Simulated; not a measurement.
An ordered 8-atom cell of InGa3N4 on the zincblende lattice (Cm) at its r2SCAN geometry, run at 2 levels of theory. Spin-unpolarised throughout. Whether this structure exists isn't addressed.

The r2SCAN input:
```yaml
crystal:
  lattice:
    - [5.4213752985, -1.6297671135, 0.0047633779]
    - [5.4213752985, 1.6297671135, 0.0047633779]
    - [-0.9808043752, 0.0, 5.5917477079]
  atoms:
    - { symbol: Ga, position: [-0.00405783, -0.00405783, -0.0077995689] }
    - { symbol: Ga, position: [0.5027586608, 0.5027586608, 0.5070396647] }
    - { symbol: Ga, position: [0.2514061965, 0.2514061965, 0.7495927573] }
    - { symbol: In, position: [0.7489548613, 0.7489548613, 0.2489775459] }
    - { symbol: "N", position: [0.5474053961, 0.5474053961, 0.1822527126] }
    - { symbol: "N", position: [0.0668377439, 0.0668377439, 0.6895737243] }
    - { symbol: "N", position: [0.8141525614, 0.8141525614, 0.9170631244] }
    - { symbol: "N", position: [0.32254241, 0.32254241, 0.4633000397] }
kpoints:
  mp_grid: { grid: [8, 8, 6] }
  band_path:
    path:
      - [0.0, 0.0, 0.0]
      - [-0.2732808245, 0.2732808245, 0.0]
      - [0.2732808245, 0.7267191755, 0.0]
      - [0.5, 0.5, 0.0]
      - [0.5, 0.5, -0.5]
      - [0.2656374684, 0.7343625316, -0.5]
      - [-0.2656374684, 0.2656374684, -0.5]
      - [0.0, 0.0, -0.5]
      - [0.0, 0.5, -0.5]
    npoints: 1
hamiltonian:
  xc: r2scan
scf:
  occupations: { method: fixed }
  n_extra_bands: 6
output:
  forces: true
  stress: true
  eigenvalues: true
```

Main results, then, where recorded, the levels near the gap in eV from the Fermi energy (columns number the bands from 0), one row a point of the path (Γ, C, C₂, Y₂, M₂, D, D₂, A, L₂):
```
Crystal: 8 atoms, lattice volume = 98.828 Å³
Symmetry: 2 space group operations
Space group: Cm (ITA 8)
```
```
Basis set: ecut = 500 eV, 2499 PW (Γ)
k-points: 114 of 384 (time reversal used)
SCF 1 converged in 8 iterations: F = -18525.582734 eV  dr2 = 4.75e-8
Free energy (F): -18525.582734 eV
Fermi energy:    9.587057 eV
--- Forces (eV/Å), atoms counted from 1 ---
  atom   1  Ga      0.00027      0.00000      0.00084
  atom   2  Ga    -0.00050      0.00000      0.00019
  atom   3  Ga    -0.00209      0.00000      0.00045
  atom   4  In      0.00024      0.00000    -0.00022
  atom   5  N       0.00008      0.00000    -0.00039
  atom   6  N       0.00112      0.00000    -0.00045
  atom   7  N       0.00010      0.00000      0.00008
  atom   8  N       0.00079      0.00000    -0.00051
--- Stress (GPa, compression-positive) ---
        0.000981       0.000000       0.004766
        0.000000       0.006023       0.000000
        0.004768       0.000000      -0.009272
  P = ⅓ Tr σ = -0.0008 GPa (-0.008 kbar)
```
```tsv
band_31	band_32	band_33	band_34	band_35	band_36	band_37	band_38
-1.125	-1.003	-0.174	-0.106	0.000	1.224	4.363	5.341
-2.920	-2.675	-2.029	-1.894	-1.254	4.870	5.686	6.204
-2.920	-2.675	-2.029	-1.894	-1.254	4.870	5.686	6.204
-1.107	-0.884	-0.819	-0.454	-0.240	3.265	3.739	4.032
-1.896	-1.814	-1.456	-0.867	-0.337	4.028	4.829	4.960
-2.458	-2.096	-1.921	-1.393	-1.185	3.936	4.244	5.362
-2.458	-2.096	-1.921	-1.393	-1.185	3.936	4.244	5.362
-1.617	-1.198	-1.011	-0.902	-0.578	3.723	4.147	5.871
-2.695	-2.190	-1.746	-1.078	-0.991	3.461	4.438	5.218
```

r2SCAN gives a direct gap of 1.22 eV at Γ.

**Question.** In the first input these blocks are replaced (the band path and keys that only write files left aside):
```yaml
kpoints:
  mp_grid: { grid: [6, 6, 4] }
hamiltonian:
  xc: pbe0
```
What comes out?

**Answer.**
```
Basis set: ecut = 420 eV, 1965 PW (Γ)
k-points: 47 of 144 (time reversal used)
SCF 1 stopped early in 4 iterations: F = -18484.971468 eV  dr2 = 2.14e-5
SCF 2 stopped early in 7 iterations: F = -18489.915202 eV  dr2 = 7.56e-6
hybrid outer 1: dexx = +4.909e-2 eV, tail = 1.25e-4 eV
SCF 3 converged in 6 iterations: F = -18489.914145 eV  dr2 = 8.26e-10
hybrid outer 2: dexx = +2.379e-6 eV, tail = 5.69e-8 eV, Δε = 2.73e-3 eV, ΔF = 3.50e-3 eV/Å
Free energy (F): -18489.914145 eV
Fermi energy:    8.680193 eV
--- Forces (eV/Å), atoms counted from 1 ---
  atom   1  Ga    -0.00640      0.00000    -0.00381
  atom   2  Ga    -0.00077      0.00000      0.00324
  atom   3  Ga    -0.00051      0.00000    -0.00157
  atom   4  In      0.02689      0.00000      0.02238
  atom   5  N       0.11821      0.00000      0.01999
  atom   6  N       0.00229      0.00000      0.00052
  atom   7  N     -0.06069      0.00000      0.11013
  atom   8  N     -0.07903      0.00000    -0.15080
--- Stress (GPa, compression-positive) ---
       -0.661721       0.000000      -0.036813
        0.000000      -0.575241       0.000000
       -0.036813       0.000000      -0.766656
  P = ⅓ Tr σ = -0.6679 GPa (-6.679 kbar)
```
```tsv
band_31	band_32	band_33	band_34	band_35	band_36	band_37	band_38
-1.176	-1.062	-0.161	-0.098	0.000	2.664	5.935	6.865
-3.086	-2.845	-2.146	-2.006	-1.325	6.382	7.204	7.765
-3.086	-2.845	-2.146	-2.006	-1.325	6.382	7.204	7.765
-1.160	-0.915	-0.851	-0.485	-0.277	4.740	5.254	5.567
-1.999	-1.917	-1.552	-0.910	-0.379	5.600	6.378	6.551
-2.589	-2.211	-2.029	-1.474	-1.260	5.348	5.674	6.953
-2.589	-2.211	-2.029	-1.474	-1.260	5.348	5.674	6.953
-1.702	-1.263	-1.061	-0.945	-0.639	5.298	5.707	7.423
-2.840	-2.295	-1.862	-1.135	-1.050	4.838	5.997	6.748
```
With PBE0 the gap is 2.66 eV and direct, at Γ. With the atoms held, the mean pressure is -0.7 GPa (compression positive). The stress of a hybrid is loosely converged here.

Small level splittings and stresses of the hybrids carry the error of their coarser meshes.

Totals of different functionals can't be compared.

The runs are scalar-relativistic, without spin-orbit coupling.

Wall time of the runs with 8 atoms in the input: PBE band structure, 32 s; r2SCAN single point, 47 s; PBE relaxation, 78 s; r2SCAN relaxation, 2.7 min; PBE0 single point, 11 min. They ran on 4 threads of Arm Neoverse V2 or Intel Xeon at 2.5 GHz (Skylake/Cascade Lake). Launch command: `dft run input.yaml --threads 4 --pin off --max-ram 6451MiB --backend cpu --events-out ev --progress --plain --runs-dir out`. This isn't a like-for-like benchmark. The hosts were shared with other jobs. The program was a development build.
